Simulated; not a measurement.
An input:

```yaml
crystal:
  lattice:
    - [0.0, 3.3677558892, 3.3677558892]
    - [3.3677558892, 0.0, 3.3677558892]
    - [3.3677558892, 3.3677558892, 0.0]
  atoms:
    - { symbol: Sn, position: [0.5, 0.5, 0.5] }
    - { symbol: Sn, position: [0.75, 0.75, 0.75] }
hamiltonian:
  xc: rpbe
  pseudopotentials:
    kind: paw_fr
    paw:
      Sn: "pseudopotentials/Sn.paw"
basis:
  ecutwfc: 420
  fft_grid_basis: typed
kpoints:
  mp_grid: { grid: [8, 8, 8], shift: [0, 0, 0] }
magnetization:
  noncollinear: true
  spin_orbit: true
scf:
  occupations: { method: fermi_dirac, width: 0.1 }
```

Terminal output

```
Engine: dft, x86_64-unknown-linux-gnu
Pseudopotentials: kind: paw_fr
Pseudopotential: Sn, paw_fr, valence charge 14, recommended cutoff 420 eV (normal) 
Functional definition: RPBE
  parameter kappa = 0.804
  parameter beta = 0.06672455060314922
  exchange = rpbe_x(kappa = kappa, mu = beta*pi^2/3)
  correlation = pbe_c(beta = beta)
non-collinear run that drives no moment, with spin-orbit: no starting moment large enough to seed its density (crystal.atoms[].spin), no starting occupations that ask for one, no magnetisation constraint and no magnetic field, so the semilocal B_xc is pinned to zero
Crystal: 2 atoms, lattice volume = 76.393 Å³
Basis set: ecut = 420 eV, 1459 PW (Γ)
Bands: 36, of which v1, the nominal top of the filled ones, is band 28 counted from 1 (27 counted from 0)
Symmetry: 48 space group operations + 48 with time reversal
Magnetic group: BNS 227.129 (UNI 1631), of the structure as read, at distance tolerance 4.2e-5 Å
k-points: 29 of 512
Projection manifold: j_resolved (fully-relativistic pseudo-atomic orbitals)
Non-local potential: Sn, projectors of the file, l = 0: 2, l = 1: 4, l = 2: 4, l = 3: 4
PAW form: soft (Blöchl's): semilocal exchange-correlation on the pseudo side does not see the compensation charge
PAW frozen core: Sn, regenerated for the run's functional, and the local potential with it (the file was generated under x = pbe(κ = 0.804, μ = 0.2195149727645171), c = pbe(β = 0.06672455060314922))
PAW one-centre angular grid: Sn, 590 points (default); XC on 64 Gauss nodes
Initial density: superposition of atomic densities (chi_scale 0.1, normalization cell)
Initial wavefunctions: pseudopotential atomic-orbital guess
Functional: x = rpbe, c = pbe(β = 0.06672455060314922)
SCF iter   1: F=—  HF=-12069.871125 eV  |F-HF|=—  |Δ(HF+E_count)|=         —  Δρ=1.92e-2  dr2=2.73e-1  dr2_m=0.00e0 (ungated)  ethr=3.10e-3  |M|=0.00e0 ∫|m|=0.00e0 μB  |m|>n=0.0e0 m-floor=0.0e0 τ_xc=0.0e0  β_m=0.30  ⟨swp⟩=9.0  Hψ=2864  notcnv=0  defer=4
spin=Noncollinear: Kerker preconditioning applied to the charge; magnetization (m_x, m_y, m_z) channels mix plain (no charge-response kernel on spin).
SCF iter   2: F=—  HF=-12069.877205 eV  |F-HF|=—  |Δ(HF+E_count)|=   6.08e-3  Δρ=1.55e-2  dr2=1.94e-1  dr2_m=0.00e0 (ungated)  ethr=9.74e-4  |M|=0.00e0 ∫|m|=0.00e0 μB  |m|>n=0.0e0 m-floor=0.0e0 τ_xc=0.0e0  β_m=0.62  ⟨swp⟩=1.1  Hψ=641  notcnv=0  defer=4
SCF iter   3: F=—  HF=-12069.882600 eV  |F-HF|=—  |Δ(HF+E_count)|=   5.39e-3  Δρ=2.96e-3  dr2=1.84e-2  dr2_m=0.00e0 (ungated)  ethr=6.93e-4  |M|=0.00e0 ∫|m|=0.00e0 μB  |m|>n=0.0e0 m-floor=0.0e0 τ_xc=0.0e0  β_m=0.82  ⟨swp⟩=2.0  Hψ=596  notcnv=0  defer=4
SCF iter   4: F=—  HF=-12069.888500 eV  |F-HF|=—  |Δ(HF+E_count)|=   5.90e-3  Δρ=1.62e-3  dr2=3.49e-3  dr2_m=0.00e0 (ungated)  ethr=6.56e-5  |M|=0.00e0 ∫|m|=0.00e0 μB  |m|>n=0.0e0 m-floor=0.0e0 τ_xc=0.0e0  β_m=0.91  ⟨swp⟩=3.0  Hψ=929  notcnv=0  defer=4
SCF iter   5: F=—  HF=-12069.891950 eV  |F-HF|=—  |Δ(HF+E_count)|=   3.45e-3  Δρ=7.15e-4  dr2=9.59e-4  dr2_m=0.00e0 (ungated)  ethr=1.25e-5  |M|=0.00e0 ∫|m|=0.00e0 μB  |m|>n=0.0e0 m-floor=0.0e0 τ_xc=0.0e0  β_m=0.95  ⟨swp⟩=3.0  Hψ=934  notcnv=0  defer=4
SCF iter   6: F=—  HF=-12069.894010 eV  |F-HF|=—  |Δ(HF+E_count)|=   2.06e-3  Δρ=1.63e-4  dr2=2.07e-5  dr2_m=0.00e0 (ungated)  ethr=3.42e-6  |M|=0.00e0 ∫|m|=0.00e0 μB  |m|>n=0.0e0 m-floor=0.0e0 τ_xc=0.0e0  β_m=0.97  ⟨swp⟩=3.0  Hψ=981  notcnv=0  defer=4
SCF iter   7: F=—  HF=-12069.894227 eV  |F-HF|=—  |Δ(HF+E_count)|=   2.16e-4  Δρ=3.40e-5  dr2=6.76e-7  dr2_m=0.00e0 (ungated)  ethr=7.40e-8  |M|=0.00e0 ∫|m|=0.00e0 μB  |m|>n=0.0e0 m-floor=0.0e0 τ_xc=0.0e0  β_m=0.99  ⟨swp⟩=2.8  Hψ=705  notcnv=0  defer=26
SCF iter   8: F=-12069.894238 eV  HF=-12069.894238 eV  |F-HF|=5.03e-7  |Δ(HF+E_count)|=   1.10e-5  Δρ=6.72e-6  dr2=2.90e-8  dr2_m=0.00e0 (ungated)  ethr=3.57e-10  |M|=0.00e0 ∫|m|=0.00e0 μB  |m|>n=0.0e0 m-floor=0.0e0 τ_xc=0.0e0  ⟨swp⟩=3.7  Hψ=1207  notcnv=0
SCF 1 converged in 8 iterations: F = -12069.894238 eV  dr2 = 2.90e-8
SCF converged after 8 iterations
Magnetization: |M| = 0.0000 μB,  M = (+0.0000, +0.0000, +0.0000) μB
Absolute magnetization: 0.0000 μB (∫|m|)
  site 0: m = (+0.0000, +0.0000, +0.0000) μB, |m| = 0.0000 μB  (R = 1.20 Å)
  site 1: m = (+0.0000, +0.0000, +0.0000) μB, |m| = 0.0000 μB  (R = 1.20 Å)
Free energy (F): -12069.894238 eV
Harris-Foulkes:  -12069.894238 eV  (|F-HF|=5.03e-7)
Internal energy: -12069.884539 eV  (E = F + TS)
E sigma→0 (E₀):  -12069.889388 eV
Entropy (-TS):   -0.009699 eV (-4.850 meV/atom)
Fermi energy:    6.589638 eV
--- Per-component energies (eV) ---
  E_band       = -276.967568
  E_kinetic    = 371.916265
  E_local      = -2437.220040  (includes V_loc(G=0)·N_el)
  E_nonlocal   = -65.202024
  E_hartree    = 1378.368506
  E_xc         = -764.907256
  E_vxc        = -188.369742  (∫ρ·V_xc dr)
  E_paw        = -8295.703192  (= ΣΔE_a)
  E_vpaw       = -714.830302  (= ΣTr[D̂ρ^β])
  E_aug_tail   = -0.000001  (compensation charges beyond the density's cutoff)
  E_ewald      = -2257.189207
  E_core_change = 0.052411  (= ΣΔE_core)
  E_smearing   = -0.009699  (= −TS)
  E_closure    = 0.000000  (closes the sum)
  Σ components = -12069.894238   (vs F -12069.894238, Δ=0.00e0)
```

The run behind this (2 atoms in its input) needed 12 s of wall time on 2 threads (processor not recorded). The program was a development build.
